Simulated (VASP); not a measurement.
# PF₃: screened Coulomb integrals of an active space by constrained RPA

PF₃, molecule in box, 4 atoms in the cell.

| Functional | Screened Coulomb integral, mean over all pairs of target states (eV) | Bare Coulomb integral, mean over all pairs (eV) | Screened exchange between different states, mean (eV) | Bare exchange between different states, mean (eV) | Time (s) |
|---|---|---|---|---|---|
| LDA | 8.35 | 10.56 | 0.99 | 1.51 | 199 |
| PBE | 8.29 | 10.46 | 0.96 | 1.48 | 157 |
| r2SCAN | 8.61 | 10.68 | 1.04 | 1.54 | 391 |

Limits: the cutoff lies under the usual one of these potentials, so the numbers hold a basis-set error; rows 1, 2: another level lies only 0.03 eV from the targets, so small changes of the settings can swap it in; the molecule sits in a small periodic box, whose images bear on all the integrals, and no larger one was tried; row 3: another level lies only 0.02 eV from the targets, so small changes of the settings can swap it in.

## Input of the first row

INCAR.step1:
```
SYSTEM = PF3
ALGO     = Normal         ! electronic algorithm
EDIFF    = 1E-7           ! SCF threshold, eV
ENCUT    = 420            ! plane-wave cutoff, eV
GGA      = CA             ! functional
ISMEAR   = -1             ! smearing method
LASPH    = .True.         ! aspherical terms in the spheres
LCHARG   = .False.        ! write CHGCAR
LWAVE    = .True.         ! write WAVECAR
NELM     = 150            ! most SCF steps
PREC     = Accurate       ! precision mode
SIGMA    = 0.02           ! smearing width, eV
```

INCAR.step2, as INCAR.step1 but for:
```
- ALGO = Normal
- NELM = 150
+ ALGO = Exact
+ LOPTICS = .True.
+ NBANDS = 133
+ NELM = 1
```

INCAR.step3:
```
SYSTEM = PF3
ALGO     = CRPA           ! electronic algorithm
ENCUT    = 420            ! plane-wave cutoff, eV
ENCUTGW  = 90             ! cutoff of the response function
GGA      = CA             ! functional
ISMEAR   = -1             ! smearing method
LASPH    = .True.         ! aspherical terms in the spheres
LCHARG   = .False.        ! write CHGCAR
LOCALIZED_BASIS= BLOCH        
LWAVE    = .False.        ! write WAVECAR
NBANDS   = 136            ! bands
NCRPA_BANDS= 13 14        
NTARGET_STATES= 13 14        
PREC     = Accurate       ! precision mode
PRECFOCK = Fast         
SIGMA    = 0.02           ! smearing width, eV
```

KPOINTS:
```
k-points
0
Gamma
  1 1 1
```

POSCAR:
```
PF3
1.0
    6.9000000000      0.0000000000      0.0000000000
    0.0000000000      6.7400000000      0.0000000000
    0.0000000000      0.0000000000      6.6000000000
F P
3 1
Direct
    0.6374130400      0.3757344200      0.6215530300
    0.3625869600      0.3707937700      0.4077045500
    0.5925724700      0.6292062300      0.3784469700
    0.4733695700      0.5208086100      0.5484924200
```

Commands (each step's output is kept before the next begins):
```
cat potpaw_LDA.64/F_GW/POTCAR potpaw_LDA.64/P_GW/POTCAR > POTCAR
cp INCAR.step1 INCAR
mpirun -np 4 vasp_std > vasp.out
cp INCAR.step2 INCAR
mpirun -np 4 vasp_std > vasp.out
cp INCAR.step3 INCAR
mpirun -np 4 vasp_std > vasp.out
```

Changes of the last row against the first:
```
(all steps)
- GGA = CA
+ METAGGA = R2SCAN
+ LMIXTAU = True
- cat potpaw_LDA.64/F_GW/POTCAR potpaw_LDA.64/P_GW/POTCAR > POTCAR
+ cat potpaw_PBE.64/F_GW/POTCAR potpaw_PBE.64/P_GW/POTCAR > POTCAR
```

VASP 6.6.1 took 199 s on 4 cores (Intel Xeon Platinum 8488C (Sapphire Rapids)), a shared host.
